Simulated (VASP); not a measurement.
Here is a VASP 6.6.1 calculation.

INCAR

```
SYSTEM = MgTe2
PREC = Accurate
ENCUT = 600
EDIFF = 1E-7
ISMEAR = 0
SIGMA = 0.05
LREAL = .False.
LASPH = .True.
NELM = 80
ALGO = Normal
ISIF = 3
LWAVE = .False.
LCHARG = .False.
GGA = PE
IBRION = 2
NSW = 60
EDIFFG = -0.005
```

Contents of KPOINTS:

```
regular mesh
0
Gamma
  6 6 7
  0 0 0
```

The input POSCAR:

```
MgTe2
1.0
    4.6869400000      0.0000000000      0.0000000000
    0.0000000000      4.6869400000      0.0000000000
    0.0000000000      0.0000000000      4.1728300000
Mg Te
1 2
Direct
    0.5000000000      0.5000000000      0.5000000000
    0.0000000000      0.5000000000      0.0000000000
    0.5000000000      0.0000000000      0.0000000000
```

Potentials or basis: VASP PAW PBE potentials, release 64 (Mg, Te).

Run with:

```bash
$ cat potpaw_PBE.64/Mg/POTCAR potpaw_PBE.64/Te/POTCAR > POTCAR
$ mpirun -np 1 vasp_std > vasp.out
```

(1) Predict the space group after relaxing (to 0.05 Å).

(2) Predict the relaxed volume.

(3) Predict the band gap on the k mesh.

Answers

(1) P4/mmm (No. 123).

(2) 30.53 Å³/atom.

(3) none (metal or under the smearing width).

The PBE cell relaxation behind this (3 atoms in its input) took 52 s of wall time on one MPI rank of Intel Xeon Platinum 8488C (Sapphire Rapids). The host was shared, so the time is rough.
